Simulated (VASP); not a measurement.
A run of VASP 6.6.1:

File INCAR:

```
  ALGO = Fast
  DIPOL = 0.5 0.5 0.500
  EDIFF = 1E-7
  ENCUT = 520
  GGA = CA
  IDIPOL = 3
  ISIF = 2
  ISMEAR = 0
  LASPH = True
  LCHARG = False
  LDIPOL = True
  LREAL = False
  LWAVE = False
  NBANDS = 11
  NELM = 100
  PREC = Accurate
  SIGMA = 0.1
```

KPOINTS

```
k-points
0
Gamma
  6 6 1
```

POSCAR

```
AlP
1.0
    3.8692883067      0.0000000000      0.0000000000
   -1.9346441533      3.3509019681      0.0000000000
    0.0000000000      0.0000000000     28.0000000000
Al P
1 1
Direct
    0.3333333333      0.6666666667      0.5081428571
    0.6666666667      0.3333333333      0.4918571429
```

Potentials or basis: VASP PAW LDA potentials, release 64 (Al, P).

Launch:

```sh
$ cat potpaw_LDA.64/Al/POTCAR potpaw_LDA.64/P/POTCAR > POTCAR
$ mpirun -np 1 vasp_std > vasp.out
```

Hardware: 1 thread of Intel(R) Xeon(R) Platinum 8488C (Sapphire Rapids), with other jobs on the host.

Estimate the wall time of this run.

Wall time 43 s on 1 thread of Intel(R) Xeon(R) Platinum 8488C (Sapphire Rapids) (shared host), peak memory 0.33 GiB. Counts: scf iterations 25, k points 7.
